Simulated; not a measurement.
# C: from a guess to a relaxed structure, part 3 of 3

Aim: relax a trial structure of C and see where it ends.

DFT PBE, scalar-relativistic, plane waves, PAW. Earlier steps stand in the parts before.

## Step 4: Relaxation on the finer mesh

The end of the coarse run is made exact in the group found at a tolerance of 0.06 Å and reduced to its primitive cell.

The input, input.yaml:

```yaml
crystal:
  lattice:
    - [-2.2379346184, 2.2379346184, 2.2379346184]
    - [2.2379346184, -2.2379346184, 2.2379346184]
    - [2.2379346184, 2.2379346184, -2.2379346184]
  atoms:
    - { symbol: C, position: [0.6876781139, 0.6876781139, 0.6876781139] }
    - { symbol: C, position: [0.5, 0.0, 0.8123218861] }
    - { symbol: C, position: [0.8123218861, 0.5, 0.0] }
    - { symbol: C, position: [0.0, 0.8123218861, 0.5] }
    - { symbol: C, position: [0.3123218861, 0.3123218861, 0.3123218861] }
    - { symbol: C, position: [0.5, 0.0, 0.1876781139] }
    - { symbol: C, position: [0.1876781139, 0.5, 0.0] }
    - { symbol: C, position: [0.0, 0.1876781139, 0.5] }
basis:
  ecutwfc: 420
kpoints:
  mp_grid: { grid: [8, 8, 8] }
hamiltonian:
  xc: pbe
scf:
  occupations: { method: gaussian, width: 0.02 }
output:
  forces: true
  stress: true
  eigenvalues: true
  write_density: true
  write_potential: true
  elf: true
  volumetric_format: npy
relax:
  adjacent_minimum: "off"
  f_tol: 0.01
  max_steps: 80
  cell: { stress_tol: 0.05 }
```

Command:

```console
> dft run input.yaml --threads 1 --pin off --max-ram 2048MiB --backend cpu --events-out ev --progress --plain --runs-dir out
```

The log of the run:

```text
Warning: RAYON_NUM_THREADS=1 ignored (pool sized by the plan → 1); use --threads N
Engine: dft, aarch64-unknown-linux-gnu
Pseudopotentials: kind: paw
Pseudopotential: C, paw, valence charge 4, recommended cutoff 420 eV (normal), C.paw
Functional definition: PBE
  parameter kappa = 0.804
  parameter beta = 0.06672455060314922
  exchange = pbe_x(kappa = kappa, mu = beta*pi^2/3)
  correlation = pbe_c(beta = beta)
Crystal: 8 atoms, lattice volume = 44.833 Å³
Basis set: ecut = 420 eV, 887 PW (Γ), exchange–correlation on 54×54×54 points (8 copies of the dense FFT grid, shifted against one another)
Bands: 24, of which v1, the nominal top of the filled ones, is band 16 counted from 1 (15 counted from 0)
Symmetry: 24 space group operations
Space group: Ia-3 (ITA 206), of the structure as read, at distance tolerance 3.6e-5 Å
k-points: 35 of 512
Non-local potential: C, projectors of the file, l = 0: 2, l = 1: 2, l = 2: 1
PAW form: soft (Blöchl's): semilocal exchange-correlation on the pseudo side does not see the compensation charge
PAW one-centre angular grid: C, 110 points (default); XC on 64 Gauss nodes
Initial density: superposition of atomic densities (neutral atoms: chi_scale 0, normalization atom), corrected by the library's trained network
Initial wavefunctions: pseudopotential atomic-orbital guess
Functional: x = pbe(κ = 0.804, μ = 0.2195149727645171), c = pbe(β = 0.06672455060314922)
SCF iter   1: F=—  HF=-2000.898017 eV  |F-HF|=—  |Δ(HF+E_count)|=         —  Δρ=7.36e-3  dr2=1.49e-2  ethr=1.77e-3  ⟨swp⟩=6.1  Hψ=4049  notcnv=0  defer=1
preconditioner: auto → none  [insulator: Δε(μ)=2.405 eV  Ē_g=15.778 eV  σ=0.020 eV  W_gap=1.00  n_scr=12 (ndim 8)  ℏωp=31.4 eV  f_vac=0.000  D(μ)=0.00/eV (n_scr^D=0)  ε∞_Penn≈5.0]
SCF iter   2: F=—  HF=-2000.894253 eV  |F-HF|=—  |Δ(HF+E_count)|=   3.76e-3  Δρ=2.76e-3  dr2=1.34e-3  ethr=4.65e-5  ⟨swp⟩=2.9  Hψ=1801  notcnv=0  defer=83
SCF iter   3: F=—  HF=-2000.894506 eV  |F-HF|=—  |Δ(HF+E_count)|=   2.53e-4  Δρ=5.58e-4  dr2=3.20e-5  ethr=4.19e-6  ⟨swp⟩=2.4  Hψ=1335  notcnv=0  defer=83
SCF iter   4: F=—  HF=-2000.894554 eV  |F-HF|=—  |Δ(HF+E_count)|=   4.76e-5  Δρ=4.22e-5  dr2=2.52e-7  ethr=1.00e-7  ⟨swp⟩=2.1  Hψ=1321  notcnv=0  defer=83
iter 5 did not close the SCF: its close was put off for the readings that it lacked (scf_convergence_deferred on its scf_iter line)
SCF iter   5: F=-2000.894554 eV  HF=-2000.894554 eV  |F-HF|=6.59e-10  |Δ(HF+E_count)|=   3.50e-7  Δρ=2.45e-6  dr2=1.53e-9  ethr=7.89e-10  ⟨swp⟩=2.1  Hψ=1219  notcnv=0  defer=83
SCF iter   6: F=-2000.894554 eV  HF=-2000.894554 eV  |F-HF|=1.14e-12  |Δ(HF+E_count)|=  2.66e-10  Δρ=1.98e-7  dr2=8.23e-12  ethr=4.77e-12  ⟨swp⟩=9.7  Hψ=4665  notcnv=0
SCF 1 converged in 6 iterations: F = -2000.894554 eV  dr2 = 8.23e-12
relax step   1: F+E_penalty+E_count = -2000.89455410 eV  Δ(F+E_penalty+E_count) = +0.000e0 eV  max|allowed force component| = 9.369e-4 eV/Å  Δτ_max = 0.0000 Å  P = +0.062 GPa  Ω = 44.833 Å³  (6 SCF iters, accepted)
Crystal: 8 atoms, lattice volume = 44.838 Å³
Initial density: handed on by an earlier stage of this run
Initial wavefunctions: those handed on with the density
iter 1 solved again at ethr=5.23e-10 eV; its pass at ethr=3.10e-3 eV (dr2=1.67e-7 eV) is discarded
SCF iter   1: F=—  HF=-2000.894528 eV  |F-HF|=—  |Δ(HF+E_count)|=         —  Δρ=2.21e-5  dr2=1.59e-7  ethr=5.23e-10  ⟨swp⟩=2.2  Hψ=4340  notcnv=0
preconditioner: auto → none  [insulator: Δε(μ)=2.473 eV  Ē_g=15.786 eV  σ=0.020 eV  W_gap=1.00  n_scr=12 (ndim 8)  ℏωp=31.4 eV  f_vac=0.000  D(μ)=0.00/eV (n_scr^D=0)  ε∞_Penn≈4.9]
SCF iter   2: F=—  HF=-2000.894528 eV  |F-HF|=—  |Δ(HF+E_count)|=   1.33e-7  Δρ=8.73e-6  dr2=2.38e-8  ethr=4.98e-10  ⟨swp⟩=2.0  Hψ=1240  notcnv=0
SCF iter   3: F=-2000.894528 eV  HF=-2000.894528 eV  |F-HF|=6.43e-11  |Δ(HF+E_count)|=   5.11e-9  Δρ=7.54e-7  dr2=8.10e-11  ethr=2.99e-11  ⟨swp⟩=6.9  Hψ=3817  notcnv=0
SCF 2 converged in 3 iterations: F = -2000.894528 eV  dr2 = 8.10e-11
relax step   2: F+E_penalty+E_count = -2000.89452759 eV  Δ(F+E_penalty+E_count) = +2.651e-5 eV  max|allowed force component| = 5.081e-4 eV/Å  Δτ_max = 0.0000 Å  P = +0.024 GPa  Ω = 44.838 Å³  energy of the carried Pulay correction = -2.798e-5 eV  (3 SCF iters, dr2 threshold 9.57e-9 eV, accepted)
Initial wavefunctions: pseudopotential atomic-orbital guess (no wavefunctions were taken with the density)
iter 1 solved again at ethr=2.51e-8 eV; its pass at ethr=3.10e-3 eV (dr2=8.03e-6 eV) is discarded
SCF iter   1: F=—  HF=-2000.894528 eV  |F-HF|=—  |Δ(HF+E_count)|=         —  Δρ=8.28e-7  dr2=1.06e-10  ethr=2.51e-8  ⟨swp⟩=3.4  Hψ=6640  notcnv=0
eigensolver tolerance schedule: the retry pair's looser diagonalisation over-reported the residual by 75556.33 of it (diagonalisation noise at 1.58 of the residual, at the tolerance the schedule requests for it); recorded, not acted on — ethr = c·dr2/N_el stays at c = 1.0e-1
SCF iter   2: F=—  HF=-2000.894528 eV  |F-HF|=—  |Δ(HF+E_count)|=   5.01e-7  Δρ=3.59e-7  dr2=1.72e-11  ethr=1.00e-12  ⟨swp⟩=5.3  Hψ=4261  notcnv=0
SCF iter   3: F=-2000.894528 eV  HF=-2000.894528 eV  |F-HF|=4.55e-13  |Δ(HF+E_count)|=  1.77e-11  Δρ=7.71e-8  dr2=1.30e-12  ethr=1.00e-12  ⟨swp⟩=3.9  Hψ=3208  notcnv=0
SCF 3 converged in 3 iterations: F = -2000.894528 eV  dr2 = 1.30e-12
relax step   3: F+E_penalty+E_count = -2000.89452759 eV  Δ(F+E_penalty+E_count) = -5.457e-12 eV  max|allowed force component| = 5.082e-4 eV/Å  Δτ_max = 0.0000 Å  P = +0.025 GPa  Ω = 44.838 Å³  stress off target by 2.54e-2 GPa  SCF on the basis re-selected at this cell (its energy is not comparable with the rows above)  (3 SCF iters)
basis re-selected at this cell: Δ(F+E_penalty+E_count) = -5.457e-12 eV, ΔP = +0.001 GPa vs the last step (what re-selecting the basis moved, of the pressure what is left beyond the Pulay correction that the steps carried, after the strain that the cell walked since its last selection, with what the two solves' SCF thresholds leave and, on support functions, any second-order correction that the steps lacked; it is no measure of the basis error at this ecutwfc). This SCF's stress stands 2.54e-2 GPa from its target on what of the cell is left free (relax.cell.stress_tol is 5.00e-2 GPa) and its largest allowed force component is 5.08e-4 eV/Å (relax.f_tol is 1.00e-2 eV/Å): within both
SCF converged after 3 iterations
Free energy (F): -2000.894528 eV
Harris-Foulkes:  -2000.894528 eV  (|F-HF|=4.55e-13)
Internal energy: -2000.894528 eV  (E = F + TS)
E sigma→0 (E₀):  -2000.894528 eV
Fermi energy:    14.735054 eV
--- Per-component energies (eV) ---
  E_band       = 154.183939
  E_kinetic    = 728.309914
  E_local      = -431.432773  (includes V_loc(G=0)·N_el)
  E_nonlocal   = 213.312249
  E_hartree    = 88.179447
  E_xc         = -387.400591
  E_vxc        = -480.920755  (∫ρ·V_xc dr)
  E_paw        = -792.310405  (= ΣΔE_a)
  E_vpaw       = -51.443676  (= ΣTr[D̂ρ^β])
  E_aug_tail   = 0.000072  (compensation charges beyond the density's cutoff)
  E_ewald      = -1419.552441
  E_smearing   = -0.000000  (= −TS)
  E_closure    = 0.000000  (closes the sum)
  Σ components = -2000.894528   (vs F -2000.894528, Δ=0.00e0)
--- Forces (eV/Å), atoms counted from 1 ---
  atom   1  C     -0.00050820    -0.00050820    -0.00050820
  atom   2  C      0.00050820     0.00050820    -0.00050820
  atom   3  C     -0.00050820     0.00050820     0.00050820
  atom   4  C      0.00050820    -0.00050820     0.00050820
  atom   5  C      0.00050820     0.00050820     0.00050820
  atom   6  C     -0.00050820    -0.00050820     0.00050820
  atom   7  C      0.00050820    -0.00050820    -0.00050820
  atom   8  C     -0.00050820     0.00050820    -0.00050820
  max |Σ_I F_I| component: 6.36e-17 eV/Å
--- Stress (GPa, compression-positive) ---
        0.025376       0.000000       0.000000
        0.000000       0.025376       0.000000
       -0.000000      -0.000000       0.025376
  P = ⅓ Tr σ = 0.0254 GPa (0.254 kbar)
--- Band table (eV; the first three rows and the last of 35) ---
  k-point 0: bands = ["-8.0337", "1.0553", "1.0553", "1.0553", "2.5197", "3.6629", "3.6629", "3.6629", "4.2531", "4.2531", "6.8690", "6.8690", "6.8690", "10.8747", "11.4939", "11.4939", "18.8072", "18.8072", "18.8072", "21.7736", "21.7736", "21.7736", "25.2504", "25.2504"]
  k-point 1: bands = ["-7.8494", "0.0588", "0.6312", "0.6423", "2.7111", "3.3096", "3.8770", "4.1193", "4.3664", "4.7165", "7.4196", "7.5031", "7.8736", "10.4698", "10.8397", "11.4160", "18.7688", "18.9107", "19.4698", "21.0412", "21.3586", "21.6579", "24.8861", "25.3794"]
  k-point 2: bands = ["-7.2986", "-1.7603", "-0.0042", "0.0036", "2.5133", "2.7037", "4.3548", "4.4658", "5.8322", "5.9583", "8.3993", "8.8393", "9.3515", "9.4694", "9.6235", "11.5140", "18.2474", "18.6462", "19.6832", "20.6750", "21.3620", "21.5357", "23.4509", "23.8800"]
  k-point 34: bands = ["-3.2568", "-3.2568", "-3.2568", "-0.7237", "-0.7237", "-0.7237", "4.7834", "7.3322", "7.3322", "7.3322", "9.5766", "9.5766", "9.5766", "13.4982", "13.4982", "13.4982", "15.9717", "20.8931", "20.8931", "20.8931", "21.5390", "21.5962", "21.5962", "21.5962"]
--- Relaxed structure (2 steps of the walk, 2 accepted, 1 SCFs on fresh bases) ---
  F+E_penalty+E_count = -2000.89452759 eV   max|allowed force component| = 5.082e-4 eV/Å   (the final SCF, on the basis selected at the relaxed cell)
  cell:  # Å, volume = 44.8380 Å³
    - [-2.238010308777632, 2.238010308777632, 2.238010308777632]
    - [2.238010308777632, -2.238010308777632, 2.238010308777632]
    - [2.238010308777632, 2.238010308777632, -2.238010308777632]
  atoms:
    - { symbol: C, position: [0.6876719296308751, 0.6876719296308751, 0.6876719296308751] }
    - { symbol: C, position: [0.5, 0.0, 0.8123280703691251] }
    - { symbol: C, position: [0.8123280703691251, 0.5, 0.0] }
    - { symbol: C, position: [0.0, 0.8123280703691251, 0.5] }
    - { symbol: C, position: [0.312328070369125, 0.312328070369125, 0.312328070369125] }
    - { symbol: C, position: [0.5, 0.0, 0.18767192963087503] }
    - { symbol: C, position: [0.18767192963087503, 0.5, 0.0] }
    - { symbol: C, position: [0.0, 0.18767192963087503, 0.5] }
```

Wall time 5.8 s (1 thread of Arm Neoverse V2, shared host); peak memory 0.31 GiB.

Step by step:

```csv
step,E - E(step 1) (eV/cell),largest force component (eV/Å),pressure (GPa),volume (Å³)
1,0.0000,0.0009,0.06,44.83
2,0.0000,0.0005,0.02,44.84
3,0.0000,0.0005,0.03,44.84
```

Step 1 is the start. Step 3 repeats the geometry before it on a plane-wave basis chosen anew for that cell, so its energy need not be comparable with the rows above.

Lengths and angles in the start's conventional setting:

|  | before | after | change |
| --- | --- | --- | --- |
| a (Å) | 4.476 | 4.476 | 0.0 % |
| b (Å) | 4.476 | 4.476 | 0.0 % |
| c (Å) | 4.476 | 4.476 | 0.0 % |
| volume (Å³/atom) | 5.60 | 5.60 | 0.0 % |
| shortest distance (Å) | 1.455 | 1.455 | 0.0 % |
| space group (0.01 Å) | Ia-3 | Ia-3 | same |

The run keeps the 24 symmetry operations of the start, so it could not have lowered the symmetry.

The maps below are laid out on this run's own conventional cell (a, b, c = 4.476, 4.476, 4.476 Å).

Density in a lattice plane of the grid's cell (edges 4.48 and 4.48 Å, at 0.156 of the third edge), which holds C.

Ten even steps from '0' (0.18 e/Å³) to '9' (1.88 e/Å³):
```
001235787653211000000000
000125799886422111110000
000125799987532222222110
100135899876432234555421
211235788754211235788754
432234555421100135899876
532222222110000125799987
422111110000000125799886
211000000000001235787653
100000000000112456665421
000000000011235678753210
000001111122468899752100
001122222223578999752100
112455543223467899853100
245788753211245788753211
467899853100112455543223
578999752100001122222223
468899752100000001111122
235678753210000000000011
112456665421100000000000
```
Columns run along the first of these edges and rows up along the second, over one cell in 24 and 20 even steps from the bottom left corner. Atoms in the plane (fractional): C at (0.66, 0.34), C at (0.84, 0.66), C at (0.16, 0.16), C at (0.34, 0.84).

ELF in the same plane.

Ten even steps from ' ' (0.03) to '@' (0.94):
```
..::--**##@@@@%%##**######++--::........        
    ..--**##**==::::++%%%%##++--------::::..    
    ..::++**++..    ==##%%##**====++++++==--::..
::..::--**##**--....==####**++==++######**++====
++==--==**##%%##++==++**++==--==**##%%##++==++**
##**++==++######**++==--::..::--++##**--....==##
%%##**====++++++==--::..    ..::++**++..    ==##
%%##++--------::::..        ..--**##**==::::++%%
##++--::........        ..::--**##@@@@%%##****##
==::..................::==++**##%%@@@@@@%%##**++
..        ........::--++####****##%%@@@@%%**--::
      ..::::--------++##%%%%++::::==**##**--..  
  ..::--==++++++====**##%%##==    ..++**++::..  
::====++**######++==++**####==....--**##++--::..
++**++==++##%%%%**==--==++**++==++##%%%%**==--==
####==....--**##++--::..::====++**######++==++**
%%##==    ..++**++::..    ..::--==++++++====**##
%%%%++::::==**##**--..        ..::::--------++##
####****##%%@@@@%%**--::..        ........::--++
==++**##%%@@@@@@%%##**++==::..................::
```
Columns run along the first of these edges and rows up along the second, over one cell in 24 and 20 even steps from the bottom left corner. Atoms in the plane (fractional): C at (0.66, 0.34), C at (0.84, 0.66), C at (0.16, 0.16), C at (0.34, 0.84).

Both are smooth fields of the valence electrons: close to the nuclei they are not physical.

Maxima of ELF outside the ion cores: 0.95 on the C–C line, 0.7 Å from C.

## Step 5: Variant: chi_scale 0.3

The input, input.yaml:

```yaml
crystal:
  lattice:
    - [-2.2380103088, 2.2380103088, 2.2380103088]
    - [2.2380103088, -2.2380103088, 2.2380103088]
    - [2.2380103088, 2.2380103088, -2.2380103088]
  atoms:
    - { symbol: C, position: [0.6876719296, 0.6876719296, 0.6876719296] }
    - { symbol: C, position: [0.5, 0.0, 0.8123280704] }
    - { symbol: C, position: [0.8123280704, 0.5, 0.0] }
    - { symbol: C, position: [0.0, 0.8123280704, 0.5] }
    - { symbol: C, position: [0.3123280704, 0.3123280704, 0.3123280704] }
    - { symbol: C, position: [0.5, 0.0, 0.1876719296] }
    - { symbol: C, position: [0.1876719296, 0.5, 0.0] }
    - { symbol: C, position: [0.0, 0.1876719296, 0.5] }
basis:
  ecutwfc: 420
kpoints:
  mp_grid: { grid: [8, 8, 8] }
hamiltonian:
  xc: pbe
scf:
  occupations: { method: gaussian, width: 0.02 }
  initial_density: { chi_scale: 0.3 }
output:
  forces: true
  eigenvalues: true
  stress: true
```

Command:

```console
> dft run input.yaml --threads 1 --pin off --max-ram 2048MiB --backend cpu --events-out ev --progress --plain --runs-dir out
```

The log of the run (excerpt; [...] marks lines left out):

```text
Warning: RAYON_NUM_THREADS=1 ignored (pool sized by the plan → 1); use --threads N
[...]
Pseudopotentials: kind: paw
Pseudopotential: C, paw, valence charge 4, recommended cutoff 420 eV (normal), C.paw
Functional definition: PBE
[...]
Crystal: 8 atoms, lattice volume = 44.838 Å³
Basis set: ecut = 420 eV, 887 PW (Γ), exchange–correlation on 54×54×54 points (8 copies of the dense FFT grid, shifted against one another)
[...]
  atom   5  C      0.00051568     0.00051568     0.00051568
  atom   6  C     -0.00051568    -0.00051568     0.00051568
  atom   7  C      0.00051568    -0.00051568    -0.00051568
  atom   8  C     -0.00051568     0.00051568    -0.00051568
[...]
--- Stress (GPa, compression-positive) ---
        0.024754       0.000000       0.000000
        0.000000       0.024754       0.000000
       -0.000000      -0.000000       0.024754
  P = ⅓ Tr σ = 0.0248 GPa (0.248 kbar)
--- Band table (eV; the first three rows and the last of 35) ---
[... band rows left out ...]
[...]
```

Run time: 1.8 s. Hardware: 1 thread of Arm Neoverse V2, shared host; peak memory 0.28 GiB.

```tsv
run	ending	energy change	pressure (GPa)	gap (eV)	force (eV/Å)	cycles	time
step 4	converged	0	0.0	2.47	0.00	-	5.8 s
variant	converged	0.0 meV/atom	0.0	2.47	0.00	6	1.8 s
```

Same state: the changed start leaves the energy within 0.5 meV/atom.

## Step 6: What came out

The summary covers parts 1 to 3. Changes of volume or cell count from the first structure of part 1.

```
                              quantity                                                                      value
symmetry at the end (tolerance 0.02 Å)                                                 space group Ia-3 (No. 206)
                     conventional cell  a = 4.476 Å, b = 4.476 Å, c = 4.476 Å, α = 90.00°, β = 90.00°, γ = 90.00°
                                volume                                                               5.60 Å³/atom
        energy over the standard state                                                              +0.83 eV/atom
                       gap on the mesh                                                                    2.47 eV
```

**Reading.** The space group Ia-3 (No. 206) is kept, and the volume per atom grows by 16.7 % from the first guess. It lies above the element's standard state, so it is metastable at best. No finished test with a distortion of lower symmetry is shown, so the end may be a saddle point.
